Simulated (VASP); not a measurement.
# RuN (F-43m) in VASP: further runs

Aim: see how the results for RuN move with the level of theory and the settings. Levels: r2SCAN+U, LDA+U. Tasks: single point.

Program: VASP 6.6.1. These are calculated values, not measurements. Logs are shortened: lines on timing, memory, paths and dates and some standing lists are left out, and cuts for length are marked.

### 1 The structure

It takes space group F-43m (No. 216, cubic). The conventional cell has a = 4.895 Å, b = 4.895 Å, c = 4.895 Å, α = 90.00°, β = 90.00°, γ = 90.00°. Ru (site symmetry -43m) is surrounded by 4 N at 2.12 Å. N (site symmetry -43m) has 4 Ru at 2.12 Å as nearest neighbours.

The cell comes from a database or a generator and needn't be the stable form of this composition.

### 2 Single point, r2SCAN+U, collinear spin, random start

Contents of INCAR:

```
ALGO = Normal ; EDIFF = 1E-7
ENCUT = 520 ; ISIF = 2
ISMEAR = 0 ; ISPIN = 2
LASPH = T ; LCHARG = F
LDAU = T ; LDAUJ = 0 0
LDAUL = 2 -1 ; LDAUPRINT = 1
LDAUTYPE = 2 ; LDAUU = 3 0
LMAXMIX = 4 ; LMIXTAU = T
LORBIT = 11 ; LREAL = F
LWAVE = F ; MAGMOM = 0.53 0
METAGGA = R2SCAN ; NBANDS = 20
NELM = 60 ; PREC = Accurate
SIGMA = 0.05
```

Contents of KPOINTS:

```
k-points
0
Gamma
  7 7 7
```

Contents of POSCAR:

```
RuN
1.0
    0.0000000000      2.4474395000      2.4474395000
    2.4474395000      0.0000000000      2.4474395000
    2.4474395000      2.4474395000      0.0000000000
Ru N
1 1
Direct
    0.0000000000      0.0000000000      0.0000000000
    0.2500000000      0.2500000000      0.2500000000
```

Potentials or basis: VASP PAW PBE potentials, release 64 (Ru_pv, N).

Command:

```
> cat potpaw_PBE.64/Ru_pv/POTCAR potpaw_PBE.64/N/POTCAR > POTCAR
> mpirun -np 1 vasp_std > vasp.out
```

OUTCAR:

```text
EDIFF = 1E-7
   ENCUT = 520
   ISIF = 2
   ISMEAR = 0
   ISPIN = 2
   LASPH = T
   LORBIT = 11
   LREAL = F
   METAGGA = R2SCAN
   NELM = 60
   PREC = Accurate

 ion  position               nearest neighbor table
   1  0.000  0.000  0.000-   2 2.12   2 2.12   2 2.12   2 2.12
   2  0.250  0.250  0.250-   1 2.12   1 2.12   1 2.12   1 2.12

  LATTYP: Found a face centered cubic cell.
 ALAT       =     4.8948790000

  Lattice vectors:

 A1 = (   0.0000000000,   2.4474395000,   2.4474395000)
 A2 = (   2.4474395000,   0.0000000000,   2.4474395000)
 A3 = (   2.4474395000,   2.4474395000,   0.0000000000)

Analysis of symmetry for initial positions (statically):
=====================================================================
 Subroutine PRICEL returns:
 Original cell was already a primitive cell.

 Routine SETGRP: Setting up the symmetry group for a
 face centered cubic supercell.

 Subroutine GETGRP returns: Found 24 space group operations
 (whereof 24 operations were pure point group operations)
 out of a pool of 48 trial point group operations.

The static configuration has the point symmetry T_d .

Analysis of symmetry for dynamics (positions and initial velocities):
=====================================================================
 Subroutine PRICEL returns:
 Original cell was already a primitive cell.

 Routine SETGRP: Setting up the symmetry group for a
 face centered cubic supercell.

 Subroutine GETGRP returns: Found 24 space group operations
 (whereof 24 operations were pure point group operations)
 out of a pool of 48 trial point group operations.

The dynamic configuration has the point symmetry T_d .

Analysis of structural, dynamic, and magnetic symmetry:
=====================================================================
 Subroutine PRICEL returns:
 Original cell was already a primitive cell.

 Routine SETGRP: Setting up the symmetry group for a
 face centered cubic supercell.

 Subroutine GETGRP returns: Found 24 space group operations
 (whereof 24 operations were pure point group operations)
 out of a pool of 48 trial point group operations.

The overall configuration has the point symmetry T_d .

 Subroutine INISYM returns: Found 24 space group operations
 (whereof 24 operations are pure point group operations),
 and found     1 'primitive' translations

----------------------------------------------------------------------------------------

                                     Primitive cell

  volume of cell :      29.3201

  direct lattice vectors                    reciprocal lattice vectors
     0.000000000  2.447439500  2.447439500    -0.204295142  0.204295142  0.204295142
     2.447439500  0.000000000  2.447439500     0.204295142 -0.204295142  0.204295142
     2.447439500  2.447439500  0.000000000     0.204295142  0.204295142 -0.204295142

  length of vectors
     3.461202134  3.461202134  3.461202134     0.353849566  0.353849566  0.353849566

  position of ions in fractional coordinates (direct lattice)
     0.000000000  0.000000000  0.000000000
     0.250000000  0.250000000  0.250000000

  ion indices of the primitive-cell ions
   primitive index   ion index
                 1           1
                 2           2

[... 81 lines left out ...]
   ISMEAR =     0;   SIGMA  =   0.05  broadening in eV -4-tet -1-fermi 0-gaus
   EFERMI_NEDOS =   21; number of points for ismear=-14 and -15
   IALGO  =     38    algorithm
   IMIX   =      4    mixing-type and parameters
     AMIX     =   0.40;   BMIX     =  1.00
     AMIX_MAG =   1.60;   BMIX_MAG =  1.00
  volume/ion in A,a.u.               =      14.66        98.93
  Fermi-wavevector in a.u.,A,eV,Ry     =   1.416677  2.677131 27.306522  2.006973
  Thomas-Fermi vector in A             =   2.537986
   LORBIT       =     11    0 simple, 1 ext, 2 COOP (PROOUT), +10 PAW based schemes
 LDA+U is selected, type is set to LDAUTYPE =  2
   angular momentum for each species LDAUL =     2   -1
   U (eV)           for each species LDAUU =   3.0  0.0
   J (eV)           for each species LDAUJ =   0.0  0.0
   METAGGA = R2SCAN    functional components
   LHFCALC =     F    Hartree Fock is set to
   AEXX    =    0.0000 exact exchange contribution
   IVDW    =     0    specifies the selected vdW correction
   LEPSILON=     F    determine dielectric tensor
   LRPA    =     F    only Hartree local field effects (RPA)
 spin polarized calculation
 Gauss-broadening in eV      SIGMA  =   0.05
  energy-cutoff  :      520.00
  volume of cell :       29.32
 maximum number of plane-waves:       801
 NGX is ok and might be reduce to    28
   NGX = 13   NGY = 13   NGZ = 13

 number of electron      19.0000000 magnetization       0.5071669

 Free energy of the ion-electron system (eV)
  ---------------------------------------------------
  ext. energy  EPLUGINS =         0.00000000
  ---------------------------------------------------
  free energy    TOTEN  =       -38.36983036 eV

  energy without entropy =      -38.36796189  energy(sigma->0) =      -38.36889612

atom =   1  type =  1  l = 2

 onsite density matrix

spin component  1

  0.4385  0.0000 -0.0000  0.0000  0.0000
  0.0000  0.4385 -0.0000  0.0000  0.0000
 -0.0000 -0.0000  0.8317 -0.0000  0.0000
  0.0000  0.0000 -0.0000  0.4385 -0.0000
  0.0000  0.0000  0.0000 -0.0000  0.8317

spin component  2

  0.4385  0.0000 -0.0000  0.0000  0.0000
  0.0000  0.4385 -0.0000  0.0000  0.0000
 -0.0000 -0.0000  0.8317 -0.0000  0.0000
  0.0000  0.0000 -0.0000  0.4385 -0.0000
  0.0000  0.0000  0.0000 -0.0000  0.8317

 occupancies and eigenvectors

  o =  0.4385  v =  1.0000  0.0000  0.0000  0.0000  0.0000  0.0000  0.0000  0.0000  0.0000  0.0000      0.0000  0.0000  0.0000  0.0000  0.0000  0.0000  0.0000  0.0000  0.0000  0.0000
  o =  0.4385  v =  0.0000 -0.9402 -0.0000 -0.3406 -0.0000  0.0000  0.0000  0.0000  0.0000  0.0000      0.0000  0.0000  0.0000  0.0000  0.0000  0.0000  0.0000  0.0000  0.0000  0.0000
  o =  0.4385  v =  0.0000 -0.3406  0.0000  0.9402  0.0000  0.0000  0.0000  0.0000  0.0000  0.0000      0.0000  0.0000  0.0000  0.0000  0.0000  0.0000  0.0000  0.0000  0.0000  0.0000
  o =  0.4385  v =  0.0000  0.0000  0.0000  0.0000  0.0000  1.0000  0.0000  0.0000  0.0000  0.0000      0.0000  0.0000  0.0000  0.0000  0.0000  0.0000  0.0000  0.0000  0.0000  0.0000
  o =  0.4385  v =  0.0000  0.0000  0.0000  0.0000  0.0000  0.0000 -0.9511 -0.0000 -0.3089  0.0000      0.0000  0.0000  0.0000  0.0000  0.0000  0.0000  0.0000  0.0000  0.0000  0.0000
  o =  0.4385  v =  0.0000  0.0000  0.0000  0.0000  0.0000  0.0000 -0.3089 -0.0000  0.9511 -0.0000      0.0000  0.0000  0.0000  0.0000  0.0000  0.0000  0.0000  0.0000  0.0000  0.0000
  o =  0.8317  v =  0.0000  0.0000  0.0000  0.0000  0.0000  0.0000  0.0000 -0.9982 -0.0000  0.0596      0.0000  0.0000  0.0000  0.0000  0.0000  0.0000  0.0000  0.0000  0.0000  0.0000
  o =  0.8317  v =  0.0000  0.0000  0.0000  0.0000  0.0000  0.0000  0.0000 -0.0596 -0.0000 -0.9982      0.0000  0.0000  0.0000  0.0000  0.0000  0.0000  0.0000  0.0000  0.0000  0.0000
  o =  0.8317  v =  0.0000 -0.0000  0.9961 -0.0000 -0.0883  0.0000  0.0000  0.0000  0.0000  0.0000      0.0000  0.0000  0.0000  0.0000  0.0000  0.0000  0.0000  0.0000  0.0000  0.0000
  o =  0.8317  v =  0.0000 -0.0000  0.0883 -0.0000  0.9961  0.0000  0.0000  0.0000  0.0000  0.0000      0.0000  0.0000  0.0000  0.0000  0.0000  0.0000  0.0000  0.0000  0.0000  0.0000

 number of electron      19.0000000 magnetization       0.0000348

 Free energy of the ion-electron system (eV)
  ---------------------------------------------------
  ext. energy  EPLUGINS =         0.00000000
  ---------------------------------------------------
  free energy    TOTEN  =       -30.20964923 eV

  energy without entropy =      -30.20866994  energy(sigma->0) =      -30.20915958

 E-fermi :   6.2154     XC(G=0): -11.9557

 val. band max:        6.2046541397   @ k =  -0.2857   0.2857   0.0000
 cond. band min:       6.2969393284   @ k =   0.4286   0.4286   0.0000
 fundamental gap:      0.0922851887
 Fermi energy:         6.2154352241

 spin component 1

 k-point     1 :       0.0000    0.0000    0.0000
  band No.  band energies     occupation
      1     -37.9671      1.00000
      2     -37.9671      1.00000
      3     -37.9671      1.00000
      4      -9.8853      1.00000
      5       0.7638      1.00000
      6       0.7638      1.00000
[... 436 lines left out ...]
      6       1.5558      1.00000
[... 12 lines left out ...]
     19      26.8323      0.00000
     20      28.1067      0.00000
 Fermi energy:         6.2154352241

 spin component 2

 k-point     1 :       0.0000    0.0000    0.0000
  band No.  band energies     occupation
      1     -37.9671      1.00000
      2     -37.9671      1.00000
      3     -37.9671      1.00000
      4      -9.8853      1.00000
      5       0.7638      1.00000
      6       0.7638      1.00000
[... 449 lines left out ...]
     19      26.8323      0.00000
     20      28.1173      0.00000

------------------------ aborting loop because EDIFF is reached ----------------------------------------

  FORCE on cell =-STRESS in cart. coord.  units (eV):
  Direction    XX          YY          ZZ          XY          YZ          ZX
  --------------------------------------------------------------------------------------
  -------------------------------------------------------------------------------------
  Total       -6.7390543     -6.7390543     -6.7390543      0.0000000      0.0000000      0.0000000
  in kB     -368.2507538   -368.2507538   -368.2507538      0.0000000      0.0000000      0.0000000
  external PRESSURE =    -368.2507538 kB  Pullay stress =       0.0000000 kB

 VOLUME and BASIS-vectors are now :
 -----------------------------------------------------------------------------
  energy-cutoff  :      520.00
  volume of cell :       29.32
      direct lattice vectors                 reciprocal lattice vectors
     0.000000000  2.447439500  2.447439500    -0.204295142  0.204295142  0.204295142
     2.447439500  0.000000000  2.447439500     0.204295142 -0.204295142  0.204295142
     2.447439500  2.447439500  0.000000000     0.204295142  0.204295142 -0.204295142

 POSITION                                       TOTAL-FORCE (eV/Angst)
 -----------------------------------------------------------------------------------
      0.00000      0.00000      0.00000         0.000000      0.000000      0.000000
      1.22372      1.22372      1.22372        -0.000000     -0.000000     -0.000000
 -----------------------------------------------------------------------------------
    total drift:                               -0.000001     -0.000001     -0.000001

  FREE ENERGIE OF THE ION-ELECTRON SYSTEM (eV)
  ---------------------------------------------------
  free  energy   TOTEN  =       -30.2096492316 eV

  energy  without entropy=      -30.2086699380  energy(sigma->0) =      -30.20915958

 total charge

# of ion       s       p       d       tot
------------------------------------------
    1        0.277   6.178   5.911  12.366
    2        1.260   2.302   0.000   3.562
--------------------------------------------------
tot          1.537   8.480   5.911  15.928

 magnetization (x)

# of ion       s       p       d       tot
------------------------------------------
    1       -0.000   0.000  -0.000  -0.000
    2       -0.000   0.000   0.000   0.000
--------------------------------------------------
tot         -0.000   0.000  -0.000   0.000
```

Wall time 1.7 min (1 thread of Intel Xeon Platinum 8375C at 2.90GHz (Ice Lake), shared host); peak memory 0.19 GiB.

What came out:

```
Free energy                                           : -30.2096 eV
Pressure                                              : -36.8 GPa
Band gap on the k mesh                                : none (metal or under the smearing width)
Net moment                                            : 0.00 μB per cell
Valence electrons inside the program's atomic spheres : Ru 12.37; N 3.56
```

Eigenvalues of the final occupation matrices:
```tsv
site	spin	trace	eigenvalues
site 1 d	1	2.98	0.44 0.44 0.44 0.83 0.83
site 1 d	2	2.98	0.44 0.44 0.44 0.83 0.83
```

Caveat: the pressure on the cell as given is tens of GPa; the PAW data sets were made with another functional, which shifts forces and pressure a little. The state reached can hang on the start; a lower one may exist.

### 3 Single point, r2SCAN+U, collinear spin, ferromagnetic start

Contents of INCAR:

```
ALGO = Normal
EDIFF = 1E-6
ENCUT = 520
ISIF = 2
ISMEAR = 0
ISPIN = 2
LASPH = True
LCHARG = False
LDAU = True
LDAUJ = 0 0
LDAUL = 2 -1
LDAUPRINT = 1
LDAUTYPE = 2
LDAUU = 3 0
LMAXMIX = 4
LMIXTAU = True
LORBIT = 11
LREAL = False
LWAVE = False
MAGMOM = 1 0
METAGGA = R2SCAN
NBANDS = 20
NELM = 80
NUPDOWN = 1
PREC = Accurate
SIGMA = 0.05
```

KPOINTS is that of step 2.

POSCAR is that of step 2.

Potentials or basis: VASP PAW PBE potentials, release 64 (Ru_pv, N).

Command:

```
> cat potpaw_PBE.64/Ru_pv/POTCAR potpaw_PBE.64/N/POTCAR > POTCAR
> mpirun -np 1 vasp_std > vasp.out
```

Wall time 1.7 min (1 thread of Intel Xeon Platinum 8375C at 2.90GHz (Ice Lake), shared host); peak memory 0.19 GiB.

Results (log left out):

```yaml
Free_energy: -30.0321 eV
Pressure: -28.7 GPa
Net_moment: 1.00 μB per cell
Site_moments: Ru +1.08; N -0.16 μB
Valence_electrons_inside_the_program's_atomic_spheres: Ru 12.39; N 3.57
```

Eigenvalues of the final occupation matrices:
```tsv
site	spin	trace	eigenvalues
site 1 d	1	3.52	0.64 0.64 0.64 0.80 0.80
site 1 d	2	2.47	0.29 0.29 0.29 0.81 0.81
```

Caveat: the pressure on the cell as given is tens of GPa; the PAW data sets were made with another functional, which shifts forces and pressure a little; the total moment is fixed, so each spin has its own Fermi level. The state reached can hang on the start; a lower one may exist.

### 4 Single point, LDA+U, collinear spin, ferromagnetic start

Contents of INCAR:

```
PREC = Accurate ; ENCUT = 520
EDIFF = 1E-6 ; ISMEAR = 0
SIGMA = 0.05 ; LREAL = F
LASPH = T ; NELM = 60
ALGO = Fast ; ISIF = 2
LWAVE = F ; LCHARG = T
ISPIN = 2 ; MAGMOM = 1 0
LORBIT = 11 ; LMAXMIX = 4
LDAU = T ; LDAUTYPE = 2
LDAUL = 2 -1 ; LDAUU = 5 0
LDAUJ = 0 0 ; LDAUPRINT = 1
LELF = T ; LVHAR = T
```

Contents of KPOINTS:

```
Automatic mesh
0
Gamma
  7 7 7
```

POSCAR is that of step 3.

Potentials or basis: VASP PAW LDA potentials, release 64 (Ru_pv, N).

Command:

```
> cat potpaw_LDA.64/Ru_pv/POTCAR potpaw_LDA.64/N/POTCAR > POTCAR
> mpirun -np 1 vasp_std > vasp.out
```

Run time: 22 s. Hardware: 1 thread of Intel Xeon Platinum 8375C at 2.90GHz (Ice Lake), shared host; peak memory 0.15 GiB.

It converged, with:

* Free energy: -12.9367 eV
* Pressure: -42.5 GPa
* Band gap on the k mesh: none (metal or under the smearing width)
* Net moment: 0.00 μB per cell
* Valence electrons inside the program's atomic spheres: Ru 12.38; N 3.50

Levels at points of the mesh, in eV from the Fermi level:
Spin up:
```tsv
k point	band 7	band 8	band 9	band 10	band 11	band 12
(0.00, 0.00, 0.00)	-5.03	-2.48	-2.48	1.29	3.76	3.76
```
Spin down:
| k point | band 7 | band 8 | band 9 | band 10 | band 11 | band 12 |
| --- | --- | --- | --- | --- | --- | --- |
| (0.00, 0.00, 0.00) | -5.02 | -2.48 | -2.48 | 1.29 | 3.76 | 3.76 |

Eigenvalues of the final occupation matrices:
| site | spin | trace | eigenvalues |
| --- | --- | --- | --- |
| site 1 d | 1 | 2.98 | 0.43 0.43 0.43 0.85 0.85 |
| site 1 d | 2 | 2.98 | 0.43 0.43 0.43 0.85 0.85 |

Caveat: the pressure on the cell as given is tens of GPa.

### 5 Overview

```tsv
level	potentials or basis	spin	U	fixed moment (μB)	gap on the mesh (eV)	pressure (GPa)	moment (μB)
r2SCAN+U	VASP PAW PBE potentials, release 64 (Ru_pv, N)	collinear, random start	Ru d U = 3 eV	-	none	-36.8	0.00
r2SCAN+U	VASP PAW PBE potentials, release 64 (Ru_pv, N)	collinear, ferromagnetic start	Ru d U = 3 eV	1	-	-28.7	1.00
LDA+U	VASP PAW LDA potentials, release 64 (Ru_pv, N)	collinear, ferromagnetic start	Ru d U = 5 eV	-	none	-42.5	0.00
```

Alike in all rows: task single point; cell as given; k mesh 7 × 7 × 7; cutoff (eV) 520; smearing gaussian 0.05 eV.

Caveats: the pressure on the cell as given is tens of GPa; the PAW data sets were made with another functional, which shifts forces and pressure a little (some runs); the total moment is fixed, so each spin has its own Fermi level (some runs).

Total energies depend on the potentials used, so only differences within one code and one set of settings carry meaning.
